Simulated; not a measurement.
# Na2CO3 — ²³Na nuclear quadrupole resonance

Cell: a COD entry, its atoms then relaxed with PBE in this cell.

Space group C2/m (No. 12); a = 8.9050, b = 5.2370, c = 6.0450 Å, β = 101.32°.

```
site  Wyckoff  site symmetry       x       y       z
 Na1       2a            2/m  0.0000  0.0000  0.0000
 Na2       2c            2/m  0.0000  0.0000  0.5000
 Na3       4i              m  0.6702  0.0000  0.7456
   C       4i              m  0.6650  0.0000  0.2494
  O7       8j              1  0.6018  0.7865  0.2886
 O11       4i              m  0.7909  0.0000  0.1724
```

One atom of each set is listed; the run and its k-mesh use a cell of 12 atoms with edges of 5.17, 5.17, 6.04 Å.

Method: Kohn–Sham DFT, r2SCAN, plane waves and PAW, scalar-relativistic, 500 eV cutoff, Γ-centred 5×5×4 k-points, Fermi–Dirac smearing 0.02 eV.

²³Na: I = 3/2, Q = 104.0 mb (year-2017 value). Static lattice, zero field.

Problem. At which frequencies do the ²³Na NQR lines lie?

Solution. For I = 3/2 there is one line, ν = (|C_Q|/2)(1 + η²/3)^½.

```csv
site,atoms,V_zz (10²¹ V/m²),C_Q (MHz),η,line frequencies (MHz)
Na1,1,-0.45,-1.13,0.04,0.563
Na2,1,0.91,2.30,0.07,1.15
Na3,2,0.95,2.38,0.18,1.20
```

The largest force is 0.5 eV/Å, so the atoms aren't at the calculated equilibrium and relaxing them would move these values. The database entry as given showed forces above 3 eV/Å or a pressure above 30 GPa, though relaxing it moves no atom far.

Cost: the run behind this (12 atoms in its input) took 30 s of wall time on one thread of Arm Neoverse V2. Launch command: `dft run input.yaml --threads 1 --pin off --max-ram 2560MiB --backend cpu --events-out ev --progress --plain --runs-dir out`. The host was shared, and the program was a development build.
